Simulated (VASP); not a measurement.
## CdTe (wurtzite): one PBE single-point calculation in two programs

```
Cd Te
1.0
     4.63411    0.00000    0.00000
    -2.31705    4.01326    0.00000
     0.00000    0.00000    7.59631
Cd Te
2 2
Direct
  0.33333 0.66667 0.00027
  0.66667 0.33333 0.50027
  0.33333 0.66667 0.37473
  0.66667 0.33333 0.87473
```

The two codes use different PAW datasets and cutoffs. VASP's cell holds 36 valence electrons and the unnamed code's 72. The unnamed code's stress includes a Pulay correction; VASP's doesn't.

Cutoffs: 520 eV in VASP, 420 eV in the unnamed code. k meshes: 6×6×4 and 6×6×4.

|  | VASP | unnamed code |
| --- | --- | --- |
| gap between bands v and c | 0.69 eV | 0.70 eV |
| least direct gap | 0.69 eV | 0.70 eV |
| pressure | 1.1 GPa | 1.0 GPa |

Band v is the last that the valence electrons fill when counted band by band, and c is the next. Levels in eV from the top of v, the unnamed code:

```
point    v−1      v     c   c+1
    Γ   0.00   0.00  0.70  1.62
    M  -1.33  -0.73  2.48  2.63
    K  -1.83  -1.65  3.44  4.04
    A  -0.40  -0.40  1.98  1.98
    L  -1.29  -1.29  2.26  2.26
    H  -1.09  -1.09  2.88  2.88
```

VASP:

```tsv
point	v−1	v	c	c+1
Γ	0.00	0.00	0.69	1.61
M	-1.33	-0.73	2.47	2.63
K	-1.84	-1.66	3.43	4.05
A	-0.40	-0.40	1.98	1.98
L	-1.29	-1.29	2.25	2.25
H	-1.09	-1.09	2.87	2.87
```

Run time: the PBE single point behind this (4 atoms in its input) took 80 s (wall time) on one MPI rank of Intel Xeon Platinum 8488C. Command: `mpirun -np 1 vasp_std`. The host was shared, so the time is rough.
